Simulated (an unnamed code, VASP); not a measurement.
**Two plane-wave programs on Cu**

File INCAR:

```
SYSTEM = Cu
ALGO = Normal ; EDIFF = 1E-6
EDIFFG = -0.01 ; ENCUT = 600
GGA = RE ; IBRION = 2
ISIF = 3 ; ISMEAR = -1
LASPH = .True. ; LCHARG = .False.
LREAL = .False. ; LWAVE = .False.
NELM = 80 ; NSW = 80
PREC = Accurate ; SIGMA = 0.1
```

The input KPOINTS:

```
k-points
0
Gamma
  11 11 11
  0 0 0
```

The input POSCAR:

```
Cu
1.0
    0.0000000000      2.5168736955      2.5168736955
    2.5168736955      0.0000000000      2.5168736955
    2.5168736955      2.5168736955      0.0000000000
Cu
2
Direct
    0.1250000000      0.1250000000      0.1250000000
    0.8750000000      0.8750000000      0.8750000000
```

Input for the unnamed code:

```yaml
crystal:
  lattice:
    - [0.0, 2.5168736955, 2.5168736955]
    - [2.5168736955, 0.0, 2.5168736955]
    - [2.5168736955, 2.5168736955, 0.0]
  atoms:
    - { symbol: Cu, position: [0.125, 0.125, 0.125] }
    - { symbol: Cu, position: [0.875, 0.875, 0.875] }
hamiltonian:
  xc: revpbe
  pseudopotentials:
    kind: paw
    paw:
      Cu: "pseudopotentials/Cu.paw"
basis:
  ecutwfc: 420
  fft_grid_basis: typed
kpoints:
  mp_grid: { grid: [11, 11, 11], shift: [0, 0, 0] }
magnetization:
  spin_polarized: false
scf:
  occupations: { method: fermi_dirac, width: 0.1 }
relax:
  max_steps: 60
  f_tol: 0.01
  cell: {}
```

The cell was built by a generator and needn't be a form met in nature.

Alike in both runs: task relaxation of cell and atoms; functional revPBE; k mesh 11 × 11 × 11; occupations fermi-dirac, width 0.1 eV; no spin polarisation.

```csv
,VASP,unnamed code
version,VASP 6.6.1,unnamed code
potentials or method,"VASP PAW PBE potentials, release 64 (Cu)","plane waves (420 eV) with PAW, scalar-relativistic"
plane-wave cutoff (eV),600,420
valence electrons in the cell,22,38
```

|  | VASP | unnamed code | unnamed code less VASP |
| --- | --- | --- | --- |
| relaxed volume (Å³/atom) | 19.97 | 19.88 | -0.087 |
| relaxed cell length with the largest relative difference (Å) | 3.837 | 3.831 | -0.0056 |
| energy change over the relaxation (meV/atom) | -190 | -181 | +8.8 |

The two sets of potentials don't hold the same shells in valence.

Caveats: the volume moved by over 15 % (VASP); the PAW data sets were made with another functional, which shifts forces and pressure a little (VASP).

Time and hardware:

|  | unnamed code | VASP |
| --- | --- | --- |
| wall time | 9.9 s | not given |
| run on | 2 threads | 1 core |
| processor | Arm Neoverse V2 | Intel Xeon 6975P-C (Granite Rapids) |
| launch command | not recorded | `mpirun -np 1 vasp_std > vasp.out` |

Each run was timed once on a host shared with other jobs, which can slow it. The unnamed code's time covers its whole relaxation, of 9 steps. The unnamed code was a development build.
